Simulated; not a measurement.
System: EuCl₂, 6 atoms in the cell.

```
CELL_PARAMETERS angstrom
4.92146 0.00000 0.00000
0.00000 4.92146 0.00000
0.00000 0.00000 6.96000
ATOMIC_POSITIONS crystal
Eu 0.00000 0.00000 0.00000
Eu 0.50000 0.50000 0.50000
Cl 0.00000 0.50000 0.25000
Cl 0.50000 0.00000 0.25000
Cl 0.00000 0.50000 0.75000
Cl 0.50000 0.00000 0.75000
```

Computed with r²SCAN, plane waves, PAW datasets (generated hard set).

Cutoff 700 eV; k-mesh 4×4×3 Γ-centred; Fermi–Dirac smearing of 0.05 eV; starting moments Eu1 7, Eu2 -7 μB; no spin–orbit coupling.

(1) How large is the gap on this mesh, is it direct, and where do the band edges lie (fractions of the reciprocal vectors of this cell)?

(2) List the levels near the gap for spin up at (0.000, 0.000, 0.000), (0.000, 0.000, 0.333), (0.000, 0.250, 0.000), (0.000, 0.250, 0.333), (-0.500, -0.500, 0.000), in eV from the top of the valence band (v1 is the highest filled band, c1 the lowest empty one).

(3) List the levels near the gap for spin down at (0.000, 0.000, 0.000), (0.000, 0.000, 0.333), (0.000, 0.250, 0.000), (0.000, 0.250, 0.333), (-0.500, -0.500, 0.000), in eV from the top of the valence band (v1 is the highest filled band, c1 the lowest empty one).

Results:

(1) 1.61 eV, indirect from (-0.500, -0.500, 0.000) to (0.000, 0.000, 0.000); the smallest direct gap is 1.65 eV.

(2) 
| k | v4 | v3 | v2 | v1 | c1 | c2 | c3 |
| --- | --- | --- | --- | --- | --- | --- | --- |
| (0.000, 0.000, 0.000) | -0.08 | -0.08 | -0.07 | -0.04 | 1.61 | 1.93 | 2.26 |
| (0.000, 0.000, 0.333) | -0.08 | -0.07 | -0.07 | -0.05 | 1.89 | 2.44 | 2.61 |
| (0.000, 0.250, 0.000) | -0.11 | -0.09 | -0.08 | -0.04 | 2.05 | 2.53 | 2.64 |
| (0.000, 0.250, 0.333) | -0.10 | -0.10 | -0.07 | -0.05 | 2.27 | 2.59 | 2.89 |
| (-0.500, -0.500, 0.000) | -0.11 | -0.11 | -0.09 | 0.00 | 1.68 | 1.76 | 3.35 |

(3) 
```csv
k,v4,v3,v2,v1,c1,c2,c3
"(0.000, 0.000, 0.000)",-0.08,-0.08,-0.07,-0.04,1.61,1.93,2.26
"(0.000, 0.000, 0.333)",-0.08,-0.07,-0.07,-0.05,1.89,2.44,2.61
"(0.000, 0.250, 0.000)",-0.11,-0.09,-0.08,-0.04,2.05,2.53,2.64
"(0.000, 0.250, 0.333)",-0.10,-0.10,-0.07,-0.05,2.27,2.59,2.89
"(-0.500, -0.500, 0.000)",-0.11,-0.11,-0.09,0.00,1.68,1.76,3.35
```

A gap read on the mesh is an upper bound of this method's gap, since the mesh can miss a band edge. The cell is a model and need not be the structure known for this compound. Spin–orbit coupling is left out; with heavy elements it can shift the gap and split levels by tenths of an eV. With an open f shell the self-consistent state may not be the lowest one. Potentials made with PBE were used with another functional. Semilocal functionals give gaps that mostly lie well below measured ones.
